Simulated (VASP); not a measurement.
Here is a VASP 6.6.1 calculation.

INCAR

```
SYSTEM = KCl
ALGO = Normal
EDIFF = 1E-6
ENCUT = 500
GGA = PE
GGA_COMPAT = .FALSE.
ISIF = 2
ISMEAR = 0
LASPH = .TRUE.
LCHARG = .FALSE.
LREAL = .FALSE.
LWAVE = .FALSE.
NBANDS = 15
NELM = 120
PREC = Accurate
SIGMA = 0.01
```

File KPOINTS:

```
k-points
0
G
  5 5 5
  0 0 0
```

Contents of POSCAR:

```
KCl
1.0
    0.0000000000      3.1464700000      3.1464700000
    3.1464700000      0.0000000000      3.1464700000
    3.1464700000      3.1464700000      0.0000000000
K Cl
1 1
Direct
    0.0000000000      0.0000000000      0.0000000000
    0.5000000000      0.5000000000      0.5000000000
```

Potentials or basis: VASP PAW PBE potentials, release 64 (K_sv, Cl).

Command:

```bash
$ cat potpaw_PBE.64/K_sv/POTCAR potpaw_PBE.64/Cl/POTCAR > POTCAR
$ mpirun -np 1 vasp_std > vasp.out
```

Q: Estimate the pressure.

A: 0.8 GPa.

Q: Predict the band gap on the k mesh.

A: 5.19 eV.

**Experimental background.**

A printed reference work, monograph reports, for a bulk crystal of KCl: band gap 8.68 eV.

Against the measured gap of KCl, 8.68 eV (a printed reference work, monograph), the calculated 5.19 eV is off by -3.49 eV. The value is that of PBE, without temperature or zero-point motion. Semilocal functionals fall short of measured gaps as a rule.

The PBE single point behind this (2 atoms in its input) took 12 s on one MPI rank of Intel Xeon Platinum 8259CL (Skylake/Cascade Lake). The host was shared with other jobs.
